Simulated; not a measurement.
## A defect in a wire: Cu wire along [110], 3 atoms a period, Pd in place of one Cu

Aim: how much does this defect scatter, and at which energies?

Method: DFT PBE, plane waves, PAW; relaxation of a wire's period, in the first sound run; inputs show where later runs differ.

### 1. The structure

The cell holds 3 atoms: 3 Cu. Cell: a = 8.615 Å, b = 9.367 Å, c = 2.567 Å, α = 90.0°, β = 90.0°, γ = 90.0°. Vacuum lies along a and b. The structure's axis is c.

### 2. The relaxed wire

Band widths follow the bond lengths, so the wire is relaxed first. The atoms and the third cell vector are free; the box across stays fixed as vacuum. A Fermi-Dirac smearing is set since the result may be a metal. The pressure printed is a third of the stress's trace over the whole box, vacuum included; only the stress along the axis is relaxed.

The input, input.yaml:

```yaml
crystal:
  lattice:
    - [8.615, 0.0, 0.0]
    - [0.0, 9.367, 0.0]
    - [0.0, 0.0, 2.5667976157]
  atoms:
    - { symbol: Cu, position: [0.394660476, 0.362976407, 0.0] }
    - { symbol: Cu, position: [0.605339524, 0.499989197, 0.5] }
    - { symbol: Cu, position: [0.394660476, 0.637001987, 0.0] }
kpoints:
  mp_grid: { grid: [1, 1, 32] }
scf:
  occupations: { method: fermi_dirac, width: 0.05 }
hamiltonian:
  xc: pbe
relax:
  cell: { fix: [a, b, alpha, beta, gamma] }
  max_steps: 60
```

On the command line:

```console
> dft run input.yaml --threads 4 --pin off --max-ram 16384MiB --backend cpu --events-out ev --progress --plain --runs-dir out
```

Numbers of over 12 decimals in the logs are rounded to 6 here.

Log:

```text
Engine: dft, aarch64-unknown-linux-gnu
Pseudopotentials: kind: paw
Pseudopotential: Cu, paw, valence charge 19, recommended cutoff 420 eV (normal), Cu.paw
Functional definition: PBE
  parameter kappa = 0.804
  parameter beta = 0.066725
  exchange = pbe_x(kappa = kappa, mu = beta*pi^2/3)
  correlation = pbe_c(beta = beta)
Crystal: 3 atoms, lattice volume = 207.132 Å³
Basis set: ecut = 420 eV, 4059 PW (Γ), exchange–correlation on 120×128×36 points (8 copies of the dense FFT grid, shifted against one another)
Bands: 35, of which v1, the nominal top of the filled ones, is band 29 counted from 1 (28 counted from 0)
Symmetry: 4 space group operations
Space group: Pmm2 (ITA 25), of the structure as read, at distance tolerance 5.9e-5 Å
k-points: 17 of 32
Non-local potential: Cu, projectors of the file, l = 0: 3, l = 1: 2, l = 2: 3, l = 3: 1
PAW form: soft (Blöchl's): semilocal exchange-correlation on the pseudo side does not see the compensation charge
PAW one-centre angular grid: Cu, 590 points (default); XC on 64 Gauss nodes
Initial density: superposition of atomic densities (neutral atoms: chi_scale 0, normalization atom), corrected by the library's trained network
Initial wavefunctions: pseudopotential atomic-orbital guess
Functional: x = pbe(κ = 0.804, μ = 0.219515), c = pbe(β = 0.066725)
SCF iter   1: F=—  HF=-19871.749602 eV  |F-HF|=—  |Δ(HF+E_count)|=         —  Δρ=5.38e-3  dr2=6.89e-2  ethr=1.77e-3  ⟨swp⟩=6.9  Hψ=2647  notcnv=0  defer=1
preconditioner: auto → LDOS  [insulator: Δε(μ)=0.153 eV  Ē_g=5.872 eV  σ=0.050 eV  W_gap=0.58  n_scr=32 (ndim 8)  ℏωp=14.8 eV  f_vac=0.684  D(μ)=1.41/eV (n_scr^D=8)  ε∞_Penn≈7.4  β→1.0]
SCF iter   2: F=—  HF=-19871.768272 eV  |F-HF|=—  |Δ(HF+E_count)|=   1.87e-2  Δρ=1.05e-2  dr2=1.47e-1  ethr=1.21e-4  ⟨swp⟩=3.1  Hψ=1283  notcnv=0  defer=19
SCF iter   3: F=—  HF=-19871.747892 eV  |F-HF|=—  |Δ(HF+E_count)|=   2.04e-2  Δρ=5.17e-3  dr2=3.26e-2  ethr=1.21e-4  ⟨swp⟩=2.4  Hψ=1154  notcnv=0  defer=19
SCF iter   4: F=—  HF=-19871.740690 eV  |F-HF|=—  |Δ(HF+E_count)|=   7.20e-3  Δρ=1.03e-3  dr2=2.19e-3  ethr=5.72e-5  ⟨swp⟩=2.0  Hψ=1027  notcnv=0  defer=19
SCF iter   5: F=—  HF=-19871.740308 eV  |F-HF|=—  |Δ(HF+E_count)|=   3.82e-4  Δρ=3.21e-4  dr2=1.59e-4  ethr=3.84e-6  ⟨swp⟩=2.0  Hψ=908  notcnv=0  defer=19
SCF iter   6: F=—  HF=-19871.740315 eV  |F-HF|=—  |Δ(HF+E_count)|=   7.01e-6  Δρ=2.65e-4  dr2=9.01e-5  ethr=2.79e-7  ⟨swp⟩=2.0  Hψ=857  notcnv=0  defer=19
SCF iter   7: F=—  HF=-19871.740366 eV  |F-HF|=—  |Δ(HF+E_count)|=   5.05e-5  Δρ=2.75e-5  dr2=1.20e-6  ethr=1.58e-7  ⟨swp⟩=2.0  Hψ=890  notcnv=0  defer=19
SCF iter   8: F=-19871.740366 eV  HF=-19871.740366 eV  |F-HF|=2.66e-8  |Δ(HF+E_count)|=   2.15e-8  Δρ=5.05e-6  dr2=9.45e-8  ethr=1.75e-10  ⟨swp⟩=3.5  Hψ=2444  notcnv=0
SCF 1 converged in 8 iterations: F = -19871.740366 eV  dr2 = 9.45e-8
  greatest PAW one-centre occupation: 1.000 electrons in one spin orbital (limit 2), on the Cu atom at site 0 (counted from 0), in its partial waves of l = 0
relax step   1: F+E_penalty+E_count = -19871.74036556 eV  Δ(F+E_penalty+E_count) = +0.000e0 eV  max|allowed force component| = 8.648e-1 eV/Å  Δτ_max = 0.0000 Å  P = -1.920 GPa  Ω = 207.132 Å³  fix = [a, b, alpha, beta, gamma]  reactions: a -1.109, b -1.099 GPa  (8 SCF iters, dr2 threshold 1.00e-7 eV, accepted)
Crystal: 3 atoms, lattice volume = 200.589 Å³
Basis set: ecut = 420 eV, 3903 PW (Γ), exchange–correlation on 120×128×36 points (8 copies of the dense FFT grid, shifted against one another)
Initial density: handed on by an earlier stage of this run
Initial wavefunctions: those handed on with the density
iter 1 solved again at ethr=1.25e-4 eV; its pass at ethr=3.10e-3 eV (dr2=7.14e-2 eV) is discarded
SCF iter   1: F=—  HF=-19871.939940 eV  |F-HF|=—  |Δ(HF+E_count)|=         —  Δρ=7.72e-3  dr2=7.21e-2  ethr=1.25e-4  ⟨swp⟩=2.1  Hψ=2929  notcnv=0
preconditioner: auto → LDOS  [metal: Δε(μ)=0.115 eV  Ē_g=6.193 eV  σ=0.050 eV  W_gap=0.44  n_scr=32 (ndim 8)  ℏωp=15.1 eV  f_vac=0.685  D(μ)=1.31/eV (n_scr^D=8)  β→1.0]
SCF iter   2: F=—  HF=-19872.011973 eV  |F-HF|=—  |Δ(HF+E_count)|=   7.20e-2  Δρ=1.85e-2  dr2=3.75e-1  ethr=1.25e-4  ⟨swp⟩=2.5  Hψ=1199  notcnv=0  recentre
SCF iter   3: F=—  HF=-19871.927762 eV  |F-HF|=—  |Δ(HF+E_count)|=   8.42e-2  Δρ=2.87e-3  dr2=1.01e-2  ethr=1.25e-4  ⟨swp⟩=2.3  Hψ=1306  notcnv=0  defer=17
SCF iter   4: F=—  HF=-19871.925738 eV  |F-HF|=—  |Δ(HF+E_count)|=   2.02e-3  Δρ=2.62e-4  dr2=5.89e-5  ethr=1.78e-5  ⟨swp⟩=2.0  Hψ=853  notcnv=0  defer=17
SCF iter   5: F=—  HF=-19871.925866 eV  |F-HF|=—  |Δ(HF+E_count)|=   1.28e-4  Δρ=2.92e-4  dr2=1.11e-4  ethr=1.03e-7  ⟨swp⟩=2.1  Hψ=1109  notcnv=0  defer=17
SCF iter   6: F=—  HF=-19871.925849 eV  |F-HF|=—  |Δ(HF+E_count)|=   1.69e-5  Δρ=7.79e-5  dr2=8.72e-6  ethr=1.03e-7  ⟨swp⟩=2.0  Hψ=849  notcnv=0  defer=17
SCF iter   7: F=—  HF=-19871.925848 eV  |F-HF|=—  |Δ(HF+E_count)|=   1.71e-6  Δρ=2.19e-5  dr2=5.97e-7  ethr=1.53e-8  ⟨swp⟩=2.0  Hψ=818  notcnv=0  defer=17
SCF iter   8: F=-19871.925848 eV  HF=-19871.925848 eV  |F-HF|=1.78e-9  |Δ(HF+E_count)|=   1.11e-7  Δρ=2.14e-6  dr2=7.73e-9  ethr=5.26e-10  ⟨swp⟩=4.7  Hψ=1995  notcnv=0
SCF 2 converged in 8 iterations: F = -19871.925848 eV  dr2 = 7.73e-9
  greatest PAW one-centre occupation: 1.000 electrons in one spin orbital (limit 2), on the Cu atom at site 2 (counted from 0), in its partial waves of l = 0
relax step   2: F+E_penalty+E_count = -19871.92584752 eV  Δ(F+E_penalty+E_count) = -1.855e-1 eV  max|allowed force component| = 4.300e-1 eV/Å  Δτ_max = 0.0395 Å  P = -1.063 GPa  Ω = 200.589 Å³  energy of the carried Pulay correction = +8.192e-4 eV  fix = [a, b, alpha, beta, gamma]  reactions: a -0.501, b -0.546 GPa  (8 SCF iters, dr2 threshold 3.00e-7 eV, accepted)
Crystal: 3 atoms, lattice volume = 190.487 Å³
Basis set: ecut = 420 eV, 3697 PW (Γ), exchange–correlation on 120×128×36 points (8 copies of the dense FFT grid, shifted against one another)
iter 1 solved again at ethr=2.33e-4 eV; its pass at ethr=3.10e-3 eV (dr2=1.33e-1 eV) is discarded
SCF iter   1: F=—  HF=-19872.006189 eV  |F-HF|=—  |Δ(HF+E_count)|=         —  Δρ=1.08e-2  dr2=1.33e-1  ethr=2.33e-4  ⟨swp⟩=1.6  Hψ=3385  notcnv=0
preconditioner: auto → LDOS  [insulator: Δε(μ)=0.162 eV  Ē_g=6.558 eV  σ=0.050 eV  W_gap=0.54  n_scr=32 (ndim 8)  ℏωp=15.5 eV  f_vac=0.690  D(μ)=1.34/eV (n_scr^D=8)  ε∞_Penn≈6.6  β→1.0]
SCF iter   2: F=—  HF=-19872.122441 eV  |F-HF|=—  |Δ(HF+E_count)|=   1.16e-1  Δρ=2.44e-2  dr2=6.09e-1  ethr=2.33e-4  ⟨swp⟩=3.9  Hψ=1543  notcnv=0  recentre
SCF iter   3: F=—  HF=-19871.983240 eV  |F-HF|=—  |Δ(HF+E_count)|=   1.39e-1  Δρ=3.94e-3  dr2=1.81e-2  ethr=2.33e-4  ⟨swp⟩=3.0  Hψ=1390  notcnv=0  defer=19
SCF iter   4: F=—  HF=-19871.979510 eV  |F-HF|=—  |Δ(HF+E_count)|=   3.73e-3  Δρ=5.17e-4  dr2=2.49e-4  ethr=3.18e-5  ⟨swp⟩=2.0  Hψ=875  notcnv=0  defer=19
SCF iter   5: F=—  HF=-19871.979701 eV  |F-HF|=—  |Δ(HF+E_count)|=   1.92e-4  Δρ=5.56e-4  dr2=3.44e-4  ethr=4.38e-7  ⟨swp⟩=2.4  Hψ=1203  notcnv=0  defer=19
SCF iter   6: F=—  HF=-19871.979660 eV  |F-HF|=—  |Δ(HF+E_count)|=   4.10e-5  Δρ=9.14e-5  dr2=1.62e-5  ethr=4.38e-7  ⟨swp⟩=2.0  Hψ=895  notcnv=0  defer=19
SCF iter   7: F=—  HF=-19871.979657 eV  |F-HF|=—  |Δ(HF+E_count)|=   3.71e-6  Δρ=3.05e-5  dr2=1.12e-6  ethr=2.85e-8  ⟨swp⟩=2.0  Hψ=853  notcnv=0  defer=19
SCF iter   8: F=-19871.979657 eV  HF=-19871.979657 eV  |F-HF|=7.80e-8  |Δ(HF+E_count)|=   1.29e-7  Δρ=7.57e-6  dr2=1.00e-7  ethr=5.26e-10  ⟨swp⟩=5.0  Hψ=2369  notcnv=0
SCF 3 converged in 8 iterations: F = -19871.979657 eV  dr2 = 1.00e-7
relax step   3: F+E_penalty+E_count = -19871.97965656 eV  Δ(F+E_penalty+E_count) = -5.381e-2 eV  max|allowed force component| = 2.695e-1 eV/Å  Δτ_max = 0.0486 Å  P = +0.723 GPa  Ω = 190.487 Å³  energy of the carried Pulay correction = +2.137e-3 eV  fix = [a, b, alpha, beta, gamma]  reactions: a +0.505, b +0.460 GPa  (8 SCF iters, dr2 threshold 3.00e-7 eV, accepted)
[...]
relax step   4: F+E_penalty+E_count = -19871.99382080 eV  Δ(F+E_penalty+E_count) = -1.416e-2 eV  max|allowed force component| = 1.143e-2 eV/Å  Δτ_max = 0.0137 Å  P = +0.033 GPa  Ω = 193.825 Å³  energy of the carried Pulay correction = +1.694e-3 eV  fix = [a, b, alpha, beta, gamma]  reactions: a +0.095, b +0.140 GPa  (7 SCF iters, dr2 threshold 3.00e-7 eV, accepted)
[...]
relax step   5: F+E_penalty+E_count = -19871.99407696 eV  Δ(F+E_penalty+E_count) = -2.562e-4 eV  max|allowed force component| = 2.536e-3 eV/Å  Δτ_max = 0.0024 Å  P = +0.078 GPa  Ω = 193.394 Å³  energy of the carried Pulay correction = +1.751e-3 eV  fix = [a, b, alpha, beta, gamma]  reactions: a +0.108, b +0.121 GPa  (7 SCF iters, dr2 threshold 4.54e-8 eV, accepted)
Initial wavefunctions: pseudopotential atomic-orbital guess (no wavefunctions were taken with the density)
iter 1 solved again at ethr=2.93e-6 eV; its pass at ethr=3.10e-3 eV (dr2=1.67e-3 eV) is discarded
SCF iter   1: F=—  HF=-19871.991272 eV  |F-HF|=—  |Δ(HF+E_count)|=         —  Δρ=1.27e-4  dr2=5.15e-6  ethr=2.93e-6  ⟨swp⟩=2.6  Hψ=4025  notcnv=0
eigensolver tolerance schedule: the retry pair's looser diagonalisation over-reported the residual by 323.03 of it (diagonalisation noise at 0.44 of the residual, at the tolerance the schedule requests for it); recorded, not acted on — ethr = c·dr2/N_el stays at c = 1.0e-1
preconditioner: auto → LDOS  [metal: Δε(μ)=0.145 eV  Ē_g=6.549 eV  σ=0.050 eV  W_gap=0.50  n_scr=32 (ndim 8)  ℏωp=15.3 eV  f_vac=0.689  D(μ)=1.26/eV (n_scr^D=8)  β→1.0]
SCF iter   2: F=—  HF=-19871.991364 eV  |F-HF|=—  |Δ(HF+E_count)|=   9.25e-5  Δρ=3.07e-4  dr2=1.08e-4  ethr=9.04e-9  ⟨swp⟩=3.1  Hψ=1293  notcnv=0
SCF iter   3: F=—  HF=-19871.991361 eV  |F-HF|=—  |Δ(HF+E_count)|=   3.36e-6  Δρ=3.11e-4  dr2=1.01e-4  ethr=9.04e-9  ⟨swp⟩=3.0  Hψ=1353  notcnv=0
SCF iter   4: F=—  HF=-19871.991340 eV  |F-HF|=—  |Δ(HF+E_count)|=   2.04e-5  Δρ=9.54e-5  dr2=9.68e-6  ethr=9.04e-9  ⟨swp⟩=2.0  Hψ=1082  notcnv=0
SCF iter   5: F=—  HF=-19871.991338 eV  |F-HF|=—  |Δ(HF+E_count)|=   1.93e-6  Δρ=1.70e-5  dr2=3.33e-7  ethr=9.04e-9  ⟨swp⟩=2.0  Hψ=866  notcnv=0
SCF iter   6: F=—  HF=-19871.991338 eV  |F-HF|=—  |Δ(HF+E_count)|=   7.67e-8  Δρ=3.96e-6  dr2=1.94e-8  ethr=5.85e-10  ⟨swp⟩=2.0  Hψ=862  notcnv=0
SCF iter   7: F=—  HF=-19871.991338 eV  |F-HF|=—  |Δ(HF+E_count)|=   4.06e-9  Δρ=4.91e-7  dr2=2.73e-10  ethr=3.40e-11  ⟨swp⟩=2.0  Hψ=866  notcnv=0
SCF iter   8: F=—  HF=-19871.991338 eV  |F-HF|=—  |Δ(HF+E_count)|=  2.11e-10  Δρ=2.09e-7  dr2=4.10e-11  ethr=1.00e-12  ⟨swp⟩=2.0  Hψ=863  notcnv=0
SCF iter   9: F=-19871.991338 eV  HF=-19871.991338 eV  |F-HF|=1.09e-11  |Δ(HF+E_count)|=  1.86e-10  Δρ=5.71e-8  dr2=5.99e-12  ethr=1.00e-12  ⟨swp⟩=6.0  Hψ=2675  notcnv=0
SCF 6 converged in 9 iterations: F = -19871.991338 eV  dr2 = 5.99e-12
relax step   6: F+E_penalty+E_count = -19871.99133834 eV  Δ(F+E_penalty+E_count) = +2.739e-3 eV  max|allowed force component| = 2.121e-3 eV/Å  Δτ_max = 0.0000 Å  P = +0.086 GPa  Ω = 193.394 Å³  fix = [a, b, alpha, beta, gamma]  reactions: a +0.114, b +0.125 GPa  stress off target by 1.89e-2 GPa on what of the cell is left free  SCF on the basis re-selected at this cell (its energy is not comparable with the rows above)  (9 SCF iters)
basis re-selected at this cell: Δ(F+E_penalty+E_count) = +2.739e-3 eV, ΔP = +0.008 GPa vs the last step (what re-selecting the basis moved, of the pressure what is left beyond the Pulay correction that the steps carried, after the strain that the cell walked since its last selection, with what the two solves' SCF thresholds leave and, on support functions, any second-order correction that the steps lacked; it is no m [...]
SCF converged after 9 iterations
Free energy (F): -19871.991338 eV
Harris-Foulkes:  -19871.991338 eV  (|F-HF|=1.09e-11)
Internal energy: -19871.980910 eV  (E = F + TS)
E sigma→0 (E₀):  -19871.986124 eV
Entropy (-TS):   -0.010428 eV (-3.476 meV/atom)
Fermi energy:    -0.702226 eV
--- Per-component energies (eV) ---
  E_band       = -2026.931841
  E_kinetic    = 899.458662
  E_local      = -34359.624821  (includes V_loc(G=0)·N_el)
  E_nonlocal   = 1185.574603
  E_hartree    = 15984.477038
  E_xc         = -262.523435
  E_vxc        = -338.116026  (∫ρ·V_xc dr)
  E_paw        = -5003.539257  (= ΣΔE_a)
  E_vpaw       = -1383.179292  (= ΣTr[D̂ρ^β])
  E_aug_tail   = 0.000910  (compensation charges beyond the density's cutoff)
  E_ewald      = 1684.195390
  E_smearing   = -0.010428  (= −TS)
  E_closure    = 0.000000  (closes the sum)
  Σ components = -19871.991338   (vs F -19871.991338, Δ=0.00e0)
--- Forces (eV/Å), atoms counted from 1 ---
  atom   1  Cu     0.00105041     0.00103388     0.00000000
  atom   2  Cu    -0.00213061     0.00000000     0.00000000
  atom   3  Cu     0.00105041    -0.00103388     0.00000000
  max |Σ_I F_I| component: 2.98e-5 eV/Å
--- Stress (GPa, compression-positive) ---
        0.113720       0.000000       0.000000
        0.000000       0.125434       0.000000
        0.000000       0.000000       0.018905
  P = ⅓ Tr σ = 0.0860 GPa (0.860 kbar)
--- Relaxed structure (5 steps of the walk, 5 accepted, 1 SCFs on fresh bases) ---
  F+E_penalty+E_count = -19871.99133834 eV   max|allowed force component| = 2.121e-3 eV/Å   (the final SCF, on the basis selected at the relaxed cell)
  cell:  # Å, volume = 193.3940 Å³
    - [8.615, 0.0, 0.0]
    - [0.0, 9.367, 0.0]
    - [0.0, 0.0, 2.396554]
  atoms:
    - { symbol: Cu, position: [0.396887, 0.370883, 0.0] }
    - { symbol: Cu, position: [0.600887, 0.499989, 0.5] }
    - { symbol: Cu, position: [0.396887, 0.629095, 0.0] }
```

The job ended after 18 s (4 threads of Arm Neoverse V1, shared host; peak memory 0.51 GiB).

The steps of the relaxation:

| step | energy less that of the first step (eV) | largest force component (eV/Å) | pressure (GPa) | volume (Å³) |
| --- | --- | --- | --- | --- |
| 1 | 0.0000 | 0.8648 | -1.92 | 207.13 |
| 2 | -0.1855 | 0.4300 | -1.06 | 200.59 |
| 3 | -0.2393 | 0.2695 | 0.72 | 190.49 |
| 4 | -0.2535 | 0.0114 | 0.03 | 193.82 |
| 5 | -0.2537 | 0.0025 | 0.08 | 193.39 |
| 6* | -0.2510 | 0.0021 | 0.09 | 193.39 |

Relaxation steps marked * repeat the geometry before them on a plane-wave basis chosen anew for their cell, so energy and pressure can jump there.

The run keeps the 4 symmetry operations that it works with, so distortions that break them were not tested.

```
cell as run  before  after  change
      c (Å)   2.567  2.397  -6.6 %
```

The atoms that moved most (Å, along periodic axes as changes of fractional coordinates times the final cell, across vacuum about the mean position):

```
atom      dx      dy     dz  length
 Cu3   0.019  -0.074  0.000   0.077
 Cu1   0.019   0.074  0.000   0.077
 Cu2  -0.038   0.000  0.000   0.038
```

Final coordinates:

```
Cu
1.0
     8.61500    0.00000    0.00000
     0.00000    9.36700    0.00000
     0.00000    0.00000    2.39655
Cu
3
Direct
  0.39689 0.37088 0.00000
  0.60089 0.49999 0.50000
  0.39689 0.62910 0.00000
```

Numbers from this step:

| Property | Result |
| --- | --- |
| energy at zero smearing | -19871.9861 eV |
| cell length along the wire | 2.397 Å |

The cell's length comes to 2.397 Å with spin left out.

(Continued in part 2 of 3.)

[Logs are printed without paths, hosts, clocks, repeated set-up lines and the standing remarks that a program may print on its own settings, such as how far it seeks lower states.]

[Hosts, paths, dates, database ids (printed as entryN), source tags and the programs' standing remarks are cut or masked in the printed files.]
